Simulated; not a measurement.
An input:

```yaml
crystal:
  lattice:
    - [2.91523117, 0.0, 0.0]
    - [-1.457615585, 2.5246642511, 0.0]
    - [0.0, 0.0, 4.7145543041]
  atoms:
    - { symbol: Ag, position: [0.3333333333, 0.6666666667, 0.25] }
    - { symbol: Ag, position: [0.6666666667, 0.3333333333, 0.75] }
hamiltonian:
  xc: r2scan0
  pseudopotentials:
    kind: paw
    paw:
      Ag: "pseudopotentials/Ag.paw"
basis:
  ecutwfc: 500
  fft_grid_basis: typed
kpoints:
  mp_grid: { grid: [6, 6, 4], shift: [0, 0, 0] }
magnetization:
  spin_polarized: false
scf:
  occupations: { method: fermi_dirac, width: 0.1 }
```

Terminal output

```
Engine: dft, aarch64-unknown-linux-gnu
Pseudopotentials: kind: paw
Pseudopotential: Ag, paw, valence charge 19, recommended cutoff 500 eV (meta_gga) 
Functional definition: r2SCAN0
  parameter a = 0.25
  parameter k0 = 0.174
  parameter k1 = 0.065
  parameter a1 = 4.9479
  exchange = (1 - a)*r2scan_x(k0 = k0, k1 = k1, a1 = a1) + a*exact_x
  correlation = r2scan_c
Crystal: 2 atoms, lattice volume = 34.699 Å³
Basis set: ecut = 500 eV, 881 PW (Γ), exchange–correlation on 96×96×144 points (64 copies of the dense FFT grid, shifted against one another)
Bands: 23, of which v1, the nominal top of the filled ones, is band 19 counted from 1 (18 counted from 0)
Symmetry: 24 space group operations
Space group: P63/mmc (ITA 194), of the structure as read, at distance tolerance 3.3e-5 Å
k-points: 21 of 144
Non-local potential: Ag, projectors of the file, l = 0: 3, l = 1: 2, l = 2: 2, l = 3: 1
PAW form: soft (Blöchl's): semilocal exchange-correlation on the pseudo side does not see the compensation charge
PAW frozen core: Ag, regenerated for the run's functional, and the local potential with it (the file was generated under x = pbe(κ = 0.804, μ = 0.2195149727645171), c = pbe(β = 0.06672455060314922))
PAW one-centre angular grid: Ag, 590 points (default); XC on 160 Gauss nodes
Initial density: superposition of atomic densities (neutral atoms: chi_scale 0, normalization atom), corrected by the library's trained network
Initial wavefunctions: pseudopotential atomic-orbital guess
Functional: x = r2scan, c = r2scan; τ floored in thin density (d = 2e-4 eV/Å³), warm-up for x = 0.75 r2scan + 0.25 exact, c = r2scan; τ floored in thin density (d = 2e-4 eV/Å³)
SCF iter   1: F=—  HF=-15207.860707 eV  |F-HF|=—  |Δ(HF+E_count)|=         —  Δρ=1.12e-2  dr2=4.04e-2  dr2_τ=1.09e-3  ethr=1.77e-3  ⟨swp⟩=7.6  Hψ=1904  notcnv=0
SCF iter   2: F=—  HF=-15207.855359 eV  |F-HF|=—  |Δ(HF+E_count)|=   5.35e-3  Δρ=6.34e-3  dr2=5.16e-3  dr2_τ=1.38e-3  ethr=1.06e-4  ⟨swp⟩=3.0  Hψ=1190  notcnv=0
SCF iter   3: F=—  HF=-15207.854514 eV  |F-HF|=—  |Δ(HF+E_count)|=   8.45e-4  Δρ=2.45e-3  dr2=1.04e-3  dr2_τ=5.10e-5  ethr=1.36e-5  ⟨swp⟩=3.0  Hψ=1104  notcnv=0
iter 4 solved again at ethr=1.69e-7 eV; its pass at ethr=2.73e-6 eV (dr2=6.43e-5 eV) is discarded
SCF iter   4: F=—  HF=-15207.854408 eV  |F-HF|=—  |Δ(HF+E_count)|=   1.06e-4  Δρ=6.22e-4  dr2=6.43e-5  dr2_τ=6.25e-6  ethr=1.69e-7  ⟨swp⟩=2.0  Hψ=1778  notcnv=0
SCF iter   5: F=—  HF=-15207.854411 eV  |F-HF|=—  |Δ(HF+E_count)|=   2.93e-6  Δρ=1.00e-4  dr2=1.48e-6  dr2_τ=1.93e-7  ethr=1.69e-7  ⟨swp⟩=3.0  Hψ=938  notcnv=0
SCF iter   6: F=—  HF=-15207.854412 eV  |F-HF|=—  |Δ(HF+E_count)|=   1.63e-6  Δρ=1.29e-5  dr2=3.30e-8  dr2_τ=7.16e-9  ethr=3.89e-9  ⟨swp⟩=3.0  Hψ=1123  notcnv=0
SCF iter   7: F=-15207.854412 eV  HF=-15207.854412 eV  |F-HF|=3.46e-10  |Δ(HF+E_count)|=  7.84e-10  Δρ=1.49e-6  dr2=2.70e-10  dr2_τ=7.13e-11  ethr=8.69e-11  ⟨swp⟩=3.1  Hψ=1170  notcnv=0
SCF 1 converged in 7 iterations: F = -15207.854412 eV  dr2 = 2.70e-10
Initial density: handed on by an earlier stage of this run
Initial wavefunctions: those handed on with the density
Functional: x = 0.75 r2scan + 0.25 exact, c = r2scan; τ floored in thin density (d = 2e-4 eV/Å³)
Frozen-core exchange: fock
iter 1 solved again at ethr=8.36e-5 eV; its pass at ethr=1.00e-1 eV (dr2=3.18e-2 eV) is discarded
SCF iter   1: F=—  HF=-15206.678347 eV  |F-HF|=—  |Δ(HF+E_count)|=         —  Δρ=9.69e-3  dr2=3.71e-2  dr2_τ=1.49e-3  ethr=8.36e-5  ⟨swp⟩=3.7  Hψ=1914  notcnv=0
SCF iter   2: F=—  HF=-15206.676765 eV  |F-HF|=—  |Δ(HF+E_count)|=   1.58e-3  Δρ=3.08e-3  dr2=1.51e-3  dr2_τ=7.35e-4  ethr=8.36e-5  ⟨swp⟩=3.0  Hψ=1195  notcnv=0
SCF iter   3: F=—  HF=-15206.677407 eV  |F-HF|=—  |Δ(HF+E_count)|=   6.42e-4  Δρ=1.61e-3  dr2=8.88e-4  dr2_τ=6.19e-5  ethr=2.68e-6  ⟨swp⟩=3.0  Hψ=976  notcnv=0
SCF iter   4: F=—  HF=-15206.678091 eV  |F-HF|=—  |Δ(HF+E_count)|=   6.84e-4  Δρ=2.42e-4  dr2=3.67e-5  dr2_τ=1.27e-6  ethr=1.36e-6  ⟨swp⟩=3.0  Hψ=1118  notcnv=0
SCF iter   5: F=-15206.678133 eV  HF=-15206.678132 eV  |F-HF|=4.75e-7  |Δ(HF+E_count)|=   4.11e-5  Δρ=8.50e-5  dr2=4.25e-6  dr2_τ=9.92e-8  ethr=4.01e-8  ⟨swp⟩=3.2  Hψ=1230  notcnv=0  defer=1
SCF 2 stopped early in 5 iterations: F = -15206.678133 eV  dr2 = 4.25e-6
hybrid outer 1: dexx = +1.246e-2 eV, tail = 2.24e-5 eV
Frozen-core exchange: fock
SCF iter   1: F=—  HF=-15206.678284 eV  |F-HF|=—  |Δ(HF+E_count)|=         —  Δρ=5.54e-5  dr2=8.98e-7  dr2_τ=3.68e-7  ethr=2.95e-7  ⟨swp⟩=4.1  Hψ=1096  notcnv=0
SCF iter   2: F=—  HF=-15206.678285 eV  |F-HF|=—  |Δ(HF+E_count)|=   5.31e-7  Δρ=2.60e-5  dr2=1.40e-7  dr2_τ=3.34e-8  ethr=2.17e-9  ⟨swp⟩=3.2  Hψ=1095  notcnv=0
iter 3 solved again at ethr=2.20e-11 eV; its pass at ethr=3.59e-10 eV (dr2=8.37e-9 eV) is discarded
SCF iter   3: F=-15206.678285 eV  HF=-15206.678285 eV  |F-HF|=4.09e-9  |Δ(HF+E_count)|=   7.94e-8  Δρ=6.53e-6  dr2=8.60e-9  dr2_τ=1.41e-9  ethr=2.20e-11  ⟨swp⟩=2.5  Hψ=2114  notcnv=0  defer=2
SCF 3 converged in 3 iterations: F = -15206.678285 eV  dr2 = 8.60e-9
hybrid outer 2: dexx = +7.132e-7 eV, tail = 3.32e-8 eV, Δε = 2.95e-2 eV (about 1.41e-3 eV left of the loop's levels)
hybrid SCF converged: 2 outer / 8 inner (+7 warm-up), last move |dexx| = 7.13e-7 eV, tail = 3.32e-8 eV
Stability not checked: this state was not tested for a lower state beside it, because the functional holds exact exchange (a hybrid, or Hartree-Fock), whose exchange loop this test does not read (fock_operator; see scf.lower_state_search)
Free energy (F): -15206.678285 eV
Frozen-core exchange: fock
Harris-Foulkes:  -15206.678285 eV  (|F-HF|=4.09e-9)
Internal energy: -15206.671938 eV  (E = F + TS)
E sigma→0 (E₀):  -15206.675111 eV
Entropy (-TS):   -0.006348 eV (-3.174 meV/atom)
Fermi energy:    16.561706 eV
--- Per-component energies (eV) ---
  E_band       = -620.323389
  E_kinetic    = 1059.752684
  E_local      = -4462.255565  (includes V_loc(G=0)·N_el)
  E_nonlocal   = 163.513486
  E_hartree    = 2036.170523
  E_xc         = -276.342569
  E_vxc        = -400.077185  (∫ρ·V_xc dr)
  E_exx        = -175.700126  (= α·E_x^exact, valence–valence)
  E_paw        = -7750.653270  (= ΣΔE_a)
  E_vpaw       = -728.195271  (= ΣTr[D̂ρ^β])
  E_aug_tail   = 0.000123  (compensation charges beyond the density's cutoff)
  E_vtau       = 25.990119  (kinetic-family band-sum trace: ∫τ·v_τ [+ j·A + Jᵃ·Aᵃ] dr)
  E_ewald      = -5799.333032
  E_core_change = -1.824192  (= ΣΔE_core)
  E_smearing   = -0.006348  (= −TS)
  E_closure    = 0.000000  (closes the sum)
  Σ components = -15206.678285   (vs F -15206.678285, Δ=1.82e-12)
--- Band table (eV; the first three rows and the last of 21) ---
  k-point 0: bands = ["-82.4021", "-82.3825", "-44.0548", "-43.8871", "-43.8871", "-43.8653", "-43.8556", "-43.8556", "7.7721", "8.5850", "10.1265", "10.1883", "10.1883", "10.4378", "10.4378", "10.7485", "10.7485", "11.9098", "11.9098", "16.8976", "21.4438"]
  k-point 1: bands = ["-82.3991", "-82.3853", "-44.0266", "-43.8926", "-43.8823", "-43.8823", "-43.8600", "-43.8600", "8.3211", "8.7293", "10.0635", "10.0834", "10.0834", "10.3096", "10.3096", "11.0642", "11.0642", "11.8317", "11.8317", "13.8341", "24.7062"]
  k-point 2: bands = ["-82.3922", "-82.3922", "-43.9598", "-43.9598", "-43.8709", "-43.8709", "-43.8709", "-43.8709", "8.9647", "8.9647", "10.1100", "10.1100", "10.1100", "10.1100", "10.9281", "10.9281", "11.5409", "11.5409", "11.5409", "11.5409", "29.6795"]
  k-point 20: bands = ["-82.3790", "-82.3790", "-44.0100", "-44.0100", "-43.9665", "-43.9665", "-43.9016", "-43.9016", "9.2912", "9.2912", "9.7793", "9.7793", "10.3842", "10.3842", "10.8875", "10.8875", "11.9615", "11.9615", "21.8122", "21.8122", "23.3850"]
  guard bands above this table: 2 of the run's 23 bands, where the rule asks 3: the bands that hold charge and the lowest empty level above them stay in the table. The solve was not asked for them (output.publish_guard_bands: true or output.eigenvalues: true publishes all)
```

Launched by

```sh
dft run input.yaml --threads 4 --pin off --max-ram 8192MiB --backend cpu --events-out ev --progress --plain --runs-dir out
```

On 4 threads of Arm Neoverse V1 (shared host) this took about 6.1 s of wall time and 19 s of CPU time, with 1.1 GiB at the peak.
